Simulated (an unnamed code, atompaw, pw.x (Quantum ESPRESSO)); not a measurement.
# Equation-of-state test of one PAW (atompaw) potential (gallium)

- Element: gallium (Ga)
- Generator: atompaw 4.2.0.5
- Type: PAW
- Functional: PBE
- Relativity: scalar-relativistic
- Frozen core: [Ar] 3d10
- Valence charge: 3
- Reference configuration: 4s2 4p1
- Partial waves: 4s (bound): rc 2.65 bohr; 4s channel at -0.2 Ry: rc 2.65 bohr; 4p (bound): rc 2.65 bohr; 4p channel at 0.7 Ry: rc 2.65 bohr; 4d channel at 0.3 Ry: rc 2.10 bohr
- Local potential: troulliermartins scheme with l = 3 at 0 Ry, radius 2.35 bohr
- Core correction: smooth core density matched at 1.85 bohr
- Augmentation charge: besselshape compensation charge, radius 2.00 bohr; PAW radius 2.65 bohr; waves and projectors: custom rrkj gramschmidtortho

Atomic tests: cutoffs needed: 6 Ry and 8 Ry (the cutoffs (Ry, on a coarse ladder) from which the occupation-weighted sum of valence levels, in a spherical-Bessel basis at the reference potential, stays within 10 and 1 mRy of its value at 400 Ry); ghost test: no extra level below or beside the all-electron valence levels (s, p, d, f tested) (spherical-Bessel basis up to 400 Ry, 20 bohr box); lowest eigenvalue of the overlap operator: 0.38 (s channel).

Crystal test: diamond Ga in pw.x 7.5, no spin, 8³ k-points, Fermi–Dirac smearing 0.01 Ry, cutoffs 40/400 Ry. The reference is all-electron LAPW (unnamed code) with the same functional, mesh and smearing; V0 and B0 come from Birch–Murnaghan fits to the pressures at five volumes. Errors are pseudo minus all-electron; Δ is the rms difference of the E(V) curves that follow from these fits, minima aligned, over ±6 % about the mean V0. Mesh and smearing are coarse, so the numbers serve the comparison and aren't converged zero-temperature values; the lattice is a test structure that the element need not adopt.

All-electron: a0 = 5.883 Å (V0 = 25.45 Å³/atom), B0 = 36.2 GPa.

Q: How far does the potential miss the all-electron equation of state?

A: mean pressure error (GPa): -0.47; a0 (Å): 5.858; a0 error (%): -0.43; B0 error (%): +2.3; Δ (meV/atom): 2.6. The largest radius (2.65 bohr) exceeds half the bond length (2.41 bohr), so the spheres overlap, which is one possible source of error among others. The logarithmic derivative shows an extra or strongly shifted pseudo pole above the reference energy (d near 1.95 Ry).

```json
{"V (Å³/atom)": "24.145", "P all-electron (GPa)": "2.17", "P pseudo (GPa)": "1.62"}
{"V (Å³/atom)": "24.781", "P all-electron (GPa)": "1.03", "P pseudo (GPa)": "0.53"}
{"V (Å³/atom)": "25.416", "P all-electron (GPa)": "0.05", "P pseudo (GPa)": "-0.42"}
{"V (Å³/atom)": "26.051", "P all-electron (GPa)": "-0.80", "P pseudo (GPa)": "-1.23"}
{"V (Å³/atom)": "26.687", "P all-electron (GPa)": "-1.53", "P pseudo (GPa)": "-1.93"}
```

Q: At the middle volume, how do free energy and pressure move when the wave cutoff is lowered (ecutrho held at 400 Ry)?

A:

```json
{"cutoff (Ry)": "18", "shift of F (meV/atom)": "+0.8", "shift of P (GPa)": "-0.02"}
{"cutoff (Ry)": "24", "shift of F (meV/atom)": "+0.2", "shift of P (GPa)": "+0.00"}
{"cutoff (Ry)": "32", "shift of F (meV/atom)": "+0.0", "shift of P (GPa)": "-0.00"}
```

The run at the middle volume (29 k-points, 7 iterations) took about 8 s on one core of a shared host (Intel(R) Xeon(R) 6975P-C, 192 threads, 1488 GiB, load 27).
